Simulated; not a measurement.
# What a trial cell of BeS relaxes into

The calculation used DFT PBE, scalar-relativistic, plane waves, PAW. Cutoff 420 eV, Γ-centred k mesh, Gaussian smearing, no spin polarisation in the final step.

The start puts BeS on the CuAu (L1_0) structure type (P4/mmm, No. 123), with Be in place of Cu, S in place of Au, at a guessed volume.

```
Be S
1.0
     2.82582    0.00000    0.00000
     0.00000    2.82582    0.00000
     0.00000    0.00000    3.70384
Be S
1 1
Direct
  0.50000 0.50000 0.50000
  0.00000 0.00000 0.00000
```

Cell and atoms relax at zero pressure; the relaxation can't lower the symmetry of the start. After a coarse first stage the cell is made exact in the group found at 0.06 Å.

Formation energies are uncorrected and refer to the elements' standard structures at the same level.

Task: Which crystal results?

Result: It ends in Pm-3m (No. 221). The result has the caesium chloride structure. Conventional cell: a = 2.926 Å. Be is coordinated by 8 S at 2.53 Å and 6 Be at 2.93 Å; S is coordinated by 8 Be at 2.53 Å and 6 S at 2.93 Å.

```xyz
2
Lattice="2.9263 0.0000 0.0000 0.0000 2.9263 0.0000 0.0000 0.0000 2.9263" Properties=species:S:1:pos:R:3 pbc="T T T"
Be    1.4631    1.4631    1.4631
S     0.0000    0.0000    0.0000
```

Task: What are its volume, energy, density and gap?

Result: The volume per atom is 12.53 Å³, the density is 2.72 g/cm³ and the energy over the elements is 0.45 eV/atom. The gap on the 20×20×18 mesh is 0 eV (a metal).

The final run used a 20×20×18 mesh on its 2-atom cell and 0.10 eV smearing. For metals, differences of a few meV/atom aren't resolved. A later test with randomly moved atoms lowered the energy by 1507 meV/atom on a coarse mesh, so it isn't stable against such moves and is likely a saddle point held by symmetry. The steps took of the order of 40 core-seconds in all.

Cost: 6 runs of about 4.4 core-minutes in all, on Arm Neoverse V2 (shared hosts).